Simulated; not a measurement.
# armchair BAs nanoribbon (N = 6, H edges): bands under strain, part 2 of 3

Wanted: the relaxed geometry and the bands of the armchair BAs nanoribbon (N = 6, H edges).

DFT PBE, plane waves, PAW; relaxation of a wire's period (the session's first sound run).

So far, band gap (eV): step 3 (bands of the perfect wire) 1.05.

### Step 4. Strain along the wire, period over the relaxed period 0.96, k-mesh 1×1×11

This step: DFT PBE, plane waves, PAW; relaxation at a fixed period.

The period is set to 0.96 times the relaxed one and the atoms relax within it: strain changes bond lengths and angles, which shifts the bands against each other. Against the first PBE run of this kind, the mesh along the wire has 11 points against 14.

The cell differs from the one that the last finished run ended in (c 5.881 → 5.646 Å).

input.yaml

```yaml
crystal:
  lattice:
    - [18.085, 0.0, 0.0]
    - [0.0, 7.0, 0.0]
    - [0.0, 0.0, 5.6458654874]
  atoms:
    - { symbol: B, position: [0.265728743, 0.5, 0.000280793] }
    - { symbol: B, position: [0.452835219, 0.5, 0.002898373] }
    - { symbol: B, position: [0.639644461, 0.5, 0.003812941] }
    - { symbol: As, position: [0.270513144, 0.5, 0.324767298] }
    - { symbol: As, position: [0.453396266, 0.5, 0.335645599] }
    - { symbol: As, position: [0.640612576, 0.5, 0.337802985] }
    - { symbol: H, position: [0.792250356, 0.5, 0.403435008] }
    - { symbol: H, position: [0.198930645, 0.5, 0.454452241] }
    - { symbol: B, position: [0.360355539, 0.5, 0.503812941] }
    - { symbol: B, position: [0.547164781, 0.5, 0.502898373] }
    - { symbol: B, position: [0.734271257, 0.5, 0.500280793] }
    - { symbol: As, position: [0.359387424, 0.5, 0.837802985] }
    - { symbol: As, position: [0.546603734, 0.5, 0.835645599] }
    - { symbol: As, position: [0.729486856, 0.5, 0.824767298] }
    - { symbol: H, position: [0.207749644, 0.5, 0.903435008] }
    - { symbol: H, position: [0.801069355, 0.5, 0.954452241] }
kpoints:
  mp_grid: { grid: [1, 1, 11] }
  band_path: { path: ["Γ", Z], npoints: 90 }
scf:
  occupations: { method: fermi_dirac, width: 0.05 }
hamiltonian:
  xc: pbe
relax:
  max_steps: 40
  f_tol: 0.02
output:
  stress: true
```

The run is started by

```console
$ dft run input.yaml --threads 4 --pin off --max-ram 16384MiB --backend cpu --events-out ev --progress --plain --runs-dir out
```

Numbers of over 12 decimals in the logs are rounded to 6 here.

The log of the run:

```text
Warning: output.stress: scf.convergence.dr2_threshold = 1e-7 eV (the SCF's general default) is looser than the 1.6e-9 eV advised for a printed stress (1e-10 eV for each atom of the cell: 16). What an SCF threshold leaves in a stress goes as its square root, and in the free energy as the threshold itself, and one threshold admits the most on a small cell: [figures from the program's tests cut] Every solve of this run  [...]
[...]
Crystal: 16 atoms, lattice volume = 714.738 Å³
Basis set: ecut = 420 eV, 14029 PW (Γ), exchange–correlation on 250×96×80 points (8 copies of the dense FFT grid, shifted against one another)
Bands: 72, of which v1, the nominal top of the filled ones, is band 56 counted from 1 (55 counted from 0)
Symmetry: 4 space group operations
[...]
k-points: 6 of 11 (time reversal used)
[...]
SCF iter   1: F=—  HF=-30130.162486 eV  |F-HF|=—  |Δ(HF+E_count)|=         —  Δρ=1.68e-3  dr2=8.27e-2  ethr=1.77e-3  ⟨swp⟩=6.5  Hψ=1755  notcnv=0  defer=11
[...]
SCF iter   6: F=-30130.179819 eV  HF=-30130.179818 eV  |F-HF|=8.17e-7  |Δ(HF+E_count)|=   4.80e-5  Δρ=2.01e-5  dr2=4.59e-6  ethr=8.93e-9  ⟨swp⟩=5.0  Hψ=1520  notcnv=0
SCF 1 converged in 6 iterations: F = -30130.179819 eV  dr2 = 4.59e-6
[...]
relax step   1: F+E_penalty+E_count = -30130.17981912 eV  Δ(F+E_penalty+E_count) = +0.000e0 eV  max|allowed force component| = 9.825e-1 eV/Å  Δτ_max = 0.0000 Å  (6 SCF iters, dr2 threshold 1.00e-5 eV, accepted)
[...]
SCF iter   6: F=-30130.327448 eV  HF=-30130.327449 eV  |F-HF|=4.95e-7  |Δ(HF+E_count)|=   3.85e-6  Δρ=2.22e-5  dr2=4.68e-6  ethr=3.88e-8  ⟨swp⟩=4.0  Hψ=1278  notcnv=0
SCF 2 converged in 6 iterations: F = -30130.327448 eV  dr2 = 4.68e-6
[...]
relax step   2: F+E_penalty+E_count = -30130.32744807 eV  Δ(F+E_penalty+E_count) = -1.476e-1 eV  max|allowed force component| = 3.919e-1 eV/Å  Δτ_max = 0.0780 Å  (6 SCF iters, dr2 threshold 6.03e-5 eV, accepted)
SCF iter   1: F=—  HF=-30130.361790 eV  |F-HF|=—  |Δ(HF+E_count)|=         —  Δρ=2.43e-3  dr2=3.66e-2  ethr=3.46e-4  ⟨swp⟩=3.3  Hψ=776  notcnv=0  defer=51
[...]
SCF iter   6: F=-30130.353620 eV  HF=-30130.353620 eV  |F-HF|=1.85e-7  |Δ(HF+E_count)|=   3.06e-6  Δρ=1.24e-5  dr2=1.61e-6  ethr=8.57e-9  ⟨swp⟩=5.0  Hψ=1310  notcnv=0
SCF 3 converged in 6 iterations: F = -30130.353620 eV  dr2 = 1.61e-6
relax step   3: F+E_penalty+E_count = -30130.35361982 eV  Δ(F+E_penalty+E_count) = -2.617e-2 eV  max|allowed force component| = 3.584e-2 eV/Å  Δτ_max = 0.0486 Å  (6 SCF iters, dr2 threshold 9.60e-6 eV, accepted)
SCF iter   1: F=—  HF=-30130.353982 eV  |F-HF|=—  |Δ(HF+E_count)|=         —  Δρ=1.72e-4  dr2=1.48e-4  ethr=1.65e-6  ⟨swp⟩=2.0  Hψ=750  notcnv=0  defer=48
[...]
SCF iter   5: F=-30130.353828 eV  HF=-30130.353828 eV  |F-HF|=1.72e-8  |Δ(HF+E_count)|=   9.79e-9  Δρ=2.43e-6  dr2=4.77e-8  ethr=8.93e-11  ⟨swp⟩=5.2  Hψ=1350  notcnv=0
SCF 4 converged in 5 iterations: F = -30130.353828 eV  dr2 = 4.77e-8
[...]
relax step   4: F+E_penalty+E_count = -30130.35382753 eV  Δ(F+E_penalty+E_count) = -2.077e-4 eV  max|allowed force component| = 8.700e-3 eV/Å  Δτ_max = 0.0032 Å  (5 SCF iters, accepted)
[...]
the band table was solved once a step of the walk had ended and its energy, with any forces and stress, was formed, with the checks that follow a solve (2420 applications of the Hamiltonian). They found nothing against the state; the energy, forces and stress were not computed again (output.eigenvalues in the input reference)
[...]
SCF converged after 5 iterations
Free energy (F): -30130.353828 eV
[...]
Internal energy: -30130.353811 eV  (E = F + TS)
E sigma→0 (E₀):  -30130.353819 eV
Entropy (-TS):   -0.000017 eV (-0.001 meV/atom)
Fermi energy:    -0.490723 eV
[...]
--- Forces (eV/Å), atoms counted from 1 ---
  atom   1  B     -0.00696638     0.00000000    -0.00869848
  atom   2  B     -0.00258331     0.00000000     0.00146186
  atom   3  B     -0.00101462     0.00000000     0.00114609
  atom   4  As    -0.00024436     0.00000000    -0.00006160
  atom   5  As    -0.00038159     0.00000000     0.00113394
  atom   6  As    -0.00016965     0.00000000     0.00228236
  atom   7  H     -0.00703248     0.00000000     0.00394083
  atom   8  H      0.00403124     0.00000000    -0.00119167
  atom   9  B      0.00101462     0.00000000     0.00114609
  atom  10  B      0.00258331     0.00000000     0.00146186
  atom  11  B      0.00696638     0.00000000    -0.00869848
  atom  12  As     0.00016965     0.00000000     0.00228236
  atom  13  As     0.00038159     0.00000000     0.00113394
  atom  14  As     0.00024436     0.00000000    -0.00006160
  atom  15  H      0.00703248     0.00000000     0.00394083
  atom  16  H     -0.00403124     0.00000000    -0.00119167
  max |Σ_I F_I| component: 2.67e-5 eV/Å
--- Stress (GPa, compression-positive) ---
       -0.013251       0.000000       0.000000
        0.000000       0.360938       0.000000
        0.000000       0.000000       3.111826
  P = ⅓ Tr σ = 1.1532 GPa (11.532 kbar)
--- Band table (eV; the first three rows and the last of 6) ---
  k-point 0: bands = [... 52 lower, -2.6717, -1.6713, -1.5348, -0.9589, -0.0225, 0.5130, 0.6830, 1.7367, ... 12 higher]
  k-point 1: bands = [... 52 lower, -2.7505, -1.7487, -1.6619, -1.1849, 0.1995, 0.6320, 0.7647, 1.7590, ... 12 higher]
  k-point 2: bands = [... 52 lower, -2.8538, -2.1488, -1.7308, -1.6074, 0.6028, 0.6123, 1.2670, 1.8184, ... 12 higher]
  k-point 5: bands = [... 52 lower, -3.2138, -2.8891, -2.3633, -2.1712, 0.7974, 1.0173, 1.9916, 2.0898, ... 12 higher]
--- Relaxed structure (4 steps of the walk, 4 accepted, 0 SCFs on fresh bases) ---
  F+E_penalty+E_count = -30130.35382753 eV   max|allowed force component| = 8.700e-3 eV/Å
  atoms:
    - { symbol: B, position: [0.261659, 0.5, -0.00542535] }
    - { symbol: B, position: [0.452188, 0.5, 8.490253263321524e-5] }
    - { symbol: B, position: [0.641461, 0.5, 0.000410804] }
    - { symbol: As, position: [0.266459, 0.5, 0.328843] }
    - { symbol: As, position: [0.452855, 0.5, 0.338429] }
    - { symbol: As, position: [0.642477, 0.5, 0.340939] }
    - { symbol: H, position: [0.794603, 0.5, 0.384622] }
    - { symbol: H, position: [0.197218, 0.5, 0.475192] }
    - { symbol: B, position: [0.358539, 0.5, 0.500411] }
    - { symbol: B, position: [0.547812, 0.5, 0.500085] }
    - { symbol: B, position: [0.738341, 0.5, 0.494575] }
    - { symbol: As, position: [0.357523, 0.5, 0.840939] }
    - { symbol: As, position: [0.547145, 0.5, 0.838429] }
    - { symbol: As, position: [0.733541, 0.5, 0.828843] }
    - { symbol: H, position: [0.205397, 0.5, 0.884622] }
    - { symbol: H, position: [0.802782, 0.5, 0.975192] }
```

Elapsed: 43 s, on 4 threads of Intel Xeon Platinum 8559C (Emerald Rapids), shared host; peak memory 3 GiB; 2.8 min of CPU time.

Relaxation path:

```tsv
step	energy less that of the first step (eV)	largest force component (eV/Å)
1	0.0000	0.9825
2	-0.1476	0.3919
3	-0.1738	0.0358
4	-0.1740	0.0087
```

Forces are held to the 4 operations that the run works with; a distortion that breaks them can't arise in this run.

The atoms that moved most (Å):

```tsv
atom	dx	dy	dz	length
H16	0.031	0.000	0.117	0.121
H8	-0.031	0.000	0.117	0.121
H15	-0.043	0.000	-0.106	0.114
H7	0.043	0.000	-0.106	0.114
B11	0.074	0.000	-0.032	0.080
B1	-0.074	0.000	-0.032	0.080
As14	0.073	0.000	0.023	0.077
As4	-0.073	0.000	0.023	0.077
```

Final coordinates:

```cif
data_structure
_symmetry_space_group_name_H-M 'P 1'
_symmetry_Int_Tables_number 1
_cell_length_a 18.0850
_cell_length_b 7.0000
_cell_length_c 5.6459
_cell_angle_alpha 90.000
_cell_angle_beta 90.000
_cell_angle_gamma 90.000
_cell_volume 714.74
loop_
_atom_site_label
_atom_site_type_symbol
_atom_site_fract_x
_atom_site_fract_y
_atom_site_fract_z
_atom_site_occupancy
B1 B 0.26166 0.50000 0.99457 1
B2 B 0.45219 0.50000 0.00008 1
B3 B 0.64146 0.50000 0.00041 1
As4 As 0.26646 0.50000 0.32884 1
As5 As 0.45285 0.50000 0.33843 1
As6 As 0.64248 0.50000 0.34094 1
H7 H 0.79460 0.50000 0.38462 1
H8 H 0.19722 0.50000 0.47519 1
B9 B 0.35854 0.50000 0.50041 1
B10 B 0.54781 0.50000 0.50008 1
B11 B 0.73834 0.50000 0.49457 1
As12 As 0.35752 0.50000 0.84094 1
As13 As 0.54715 0.50000 0.83843 1
As14 As 0.73354 0.50000 0.82884 1
H15 H 0.20540 0.50000 0.88462 1
H16 H 0.80278 0.50000 0.97519 1
```

This step gave:

```yaml
band_gap: 0.9364 eV
```

The electronic bands at the labelled points (eV, zero at the Fermi level; v1 is the highest filled band, c1 the lowest empty one):

```tsv
point	v4	v3	v2	v1	c1	c2	c3	c4
Γ	-2.18	-1.18	-1.04	-0.47	0.47	1.00	1.17	2.23
halfway	-2.28	-2.01	-1.45	-1.31	1.08	1.43	2.22	2.23
Z	-2.57	-2.57	-1.78	-1.78	1.39	1.39	2.60	2.60
```

The gap is 0.936 eV, against 1.05 eV under PBE at the relaxed period.

### Step 5. Strain along the wire, period over the relaxed period 0.98, k-mesh 1×1×11

The period is set to 0.98 times the relaxed one and the atoms relax within it: strain changes bond lengths and angles, which shifts the bands against each other. Against the first PBE run of this kind, the mesh along the wire has 11 points against 14.

The cell differs from the one that the last finished run ended in (c 5.646 → 5.763 Å).

input.yaml, as its differences from that of step 4:

```diff
@@ -4,3 +4,3 @@
     - [0.0, 7.0, 0.0]
-    - [0.0, 0.0, 5.6458654874]
+    - [0.0, 0.0, 5.7634876851]
   atoms:
```

The log of the run:

```text
[...]
Crystal: 16 atoms, lattice volume = 729.629 Å³
Basis set: ecut = 420 eV, 14313 PW (Γ), exchange–correlation on 250×96×80 points (8 copies of the dense FFT grid, shifted against one another)
Bands: 72, of which v1, the nominal top of the filled ones, is band 56 counted from 1 (55 counted from 0)
Symmetry: 4 space group operations
[...]
- { symbol: H, position: [0.198202, 0.5, 0.464850] }
    - { symbol: B, position: [0.359534, 0.5, 0.502382] }
    - { symbol: B, position: [0.547471, 0.5, 0.501754] }
    - { symbol: B, position: [0.736248, 0.5, 0.497329] }
    - { symbol: As, position: [0.358535, 0.5, 0.839299] }
    - { symbol: As, position: [0.546837, 0.5, 0.837004] }
    - { symbol: As, position: [0.731396, 0.5, 0.826659] }
    - { symbol: H, position: [0.206618, 0.5, 0.893819] }
    - { symbol: H, position: [0.801798, 0.5, 0.964850] }
[key lines of the parts left out:]
SCF converged after 2 iterations
Free energy (F): -30130.567302 eV
Fermi energy:    -0.607606 eV
P = ⅓ Tr σ = 0.6217 GPa (6.217 kbar)
```

Wall time 43 s (4 threads); peak memory 3 GiB.

Relaxation path:

```tsv
step	energy less that of the first step (eV)	largest force component (eV/Å)
1	0.0000	0.4296
2	-0.0343	0.1678
3	-0.0398	0.0185
4	-0.0398	0.0185
```

Forces are held to the 4 operations that the run works with; a distortion that breaks them can't arise in this run.

The atoms that moved most (Å):

```tsv
atom	dx	dy	dz	length
H16	0.013	0.000	0.060	0.061
H8	-0.013	0.000	0.060	0.061
H15	-0.020	0.000	-0.055	0.059
H7	0.020	0.000	-0.055	0.059
B11	0.036	0.000	-0.017	0.040
B1	-0.036	0.000	-0.017	0.040
As4	-0.035	0.000	0.011	0.036
As14	0.035	0.000	0.011	0.036
```

The relaxed structure:

```xyz
16
Lattice="18.0850 0.0000 0.0000 0.0000 7.0000 0.0000 0.0000 0.0000 5.7635" Properties=species:S:1:pos:R:3
B     4.7700    3.5000   -0.0154
B     8.1840    3.5000    0.0101
B    11.5828    3.5000    0.0137
As    4.8577    3.5000    1.8827
As    8.1955    3.5000    1.9423
As   11.6009    3.5000    1.9555
H    14.3483    3.5000    2.2698
H     3.5845    3.5000    2.6792
B     6.5022    3.5000    2.8955
B     9.9010    3.5000    2.8919
B    13.3150    3.5000    2.8663
As    6.4841    3.5000    4.8373
As    9.8895    3.5000    4.8241
As   13.2273    3.5000    4.7644
H     3.7367    3.5000    5.1515
H    14.5005    3.5000    5.5609
```

The electronic bands at the labelled points (eV, zero at the Fermi level; v1 is the highest filled band, c1 the lowest empty one):

```tsv
point	v4	v3	v2	v1	c1	c2	c3	c4
Γ	-2.27	-1.14	-1.06	-0.50	0.50	0.98	1.15	2.45
halfway	-2.19	-2.01	-1.43	-1.24	1.11	1.45	2.16	2.26
Z	-2.51	-2.51	-1.71	-1.71	1.46	1.46	2.54	2.54
```

The gap is 0.994 eV, against 1.05 eV under PBE at the relaxed period.

### Step 6. At a strained period, period over the relaxed period 1.02, k-mesh 1×1×11

The period is set to 1.02 times the relaxed one and the atoms relax within it: strain changes bond lengths and angles, which shifts the bands against each other. Against the first PBE run of this kind, the mesh along the wire has 11 points against 14.

The cell differs from the one that the last finished run ended in (c 5.763 → 5.999 Å).

input.yaml, as its differences from that of step 5:

```diff
@@ -4,3 +4,3 @@
     - [0.0, 7.0, 0.0]
-    - [0.0, 0.0, 5.7634876851]
+    - [0.0, 0.0, 5.9987320804]
   atoms:
```

The log of the run:

```text
[...]
Crystal: 16 atoms, lattice volume = 759.409 Å³
Basis set: ecut = 420 eV, 14887 PW (Γ), exchange–correlation on 250×96×90 points (8 copies of the dense FFT grid, shifted against one another)
Bands: 72, of which v1, the nominal top of the filled ones, is band 56 counted from 1 (55 counted from 0)
Symmetry: 4 space group operations
[...]
- { symbol: B, position: [0.361088, 0.500000, 0.504852] }
    - { symbol: B, position: [0.547026, 0.500000, 0.503703] }
    - { symbol: B, position: [0.732572, 0.500000, 0.503050] }
    - { symbol: As, position: [0.359991, 0.500000, 0.836479] }
    - { symbol: As, position: [0.546342, 0.500000, 0.834586] }
    - { symbol: As, position: [0.727716, 0.500000, 0.822841] }
    - { symbol: H, position: [0.208565, 0.500000, 0.913025] }
    - { symbol: H, position: [0.800369, 0.500000, 0.944559] }
[key lines of the parts left out:]
SCF converged after 2 iterations
Free energy (F): -30130.569747 eV
Fermi energy:    -0.821855 eV
P = ⅓ Tr σ = -0.3572 GPa (-3.572 kbar)
```

Run time: 45 s. Hardware: 4 threads; peak memory 3.2 GiB; 2.9 min of CPU time.

Relaxation path:

```tsv
step	energy less that of the first step (eV)	largest force component (eV/Å)
1	0.0000	0.3105
2	-0.0278	0.1138
3	-0.0311	0.0181
4	-0.0311	0.0180
```

The run keeps the 4 symmetry operations that it works with, so distortions that break them were not tested.

The atoms that moved most (Å):

```tsv
atom	dx	dy	dz	length
H16	-0.013	0.000	-0.059	0.061
H8	0.013	0.000	-0.059	0.061
H7	-0.015	0.000	0.058	0.059
H15	0.015	0.000	0.058	0.059
B1	0.031	0.000	0.017	0.035
B11	-0.031	0.000	0.017	0.035
As4	0.032	0.000	-0.012	0.034
As14	-0.032	0.000	-0.012	0.034
```

Final coordinates:

```xyz
16
Lattice="18.0850 0.0000 0.0000 0.0000 7.0000 0.0000 0.0000 0.0000 5.9987" Properties=species:S:1:pos:R:3
B     4.8364    3.5000    0.0183
B     8.1920    3.5000    0.0222
B    11.5547    3.5000    0.0291
As    4.9243    3.5000    1.9366
As    8.2044    3.5000    2.0071
As   11.5746    3.5000    2.0184
H    14.3131    3.5000    2.4776
H     3.6103    3.5000    2.6668
B     6.5303    3.5000    3.0285
B     9.8930    3.5000    3.0216
B    13.2486    3.5000    3.0177
As    6.5104    3.5000    5.0178
As    9.8806    3.5000    5.0065
As   13.1607    3.5000    4.9360
H     3.7719    3.5000    5.4770
H    14.4747    3.5000    5.6662
```

The gap is 1.11 eV, against 1.05 eV under PBE at the relaxed period.

(Continued in part 3 of 3.)

[Logs are printed without paths, hosts, clocks, repeated set-up lines and the standing remarks that a program may print on its own settings, such as how far it seeks lower states.]

[Hosts, paths, dates, database ids (printed as entryN), source tags and the programs' standing remarks are cut or masked in the printed files.]
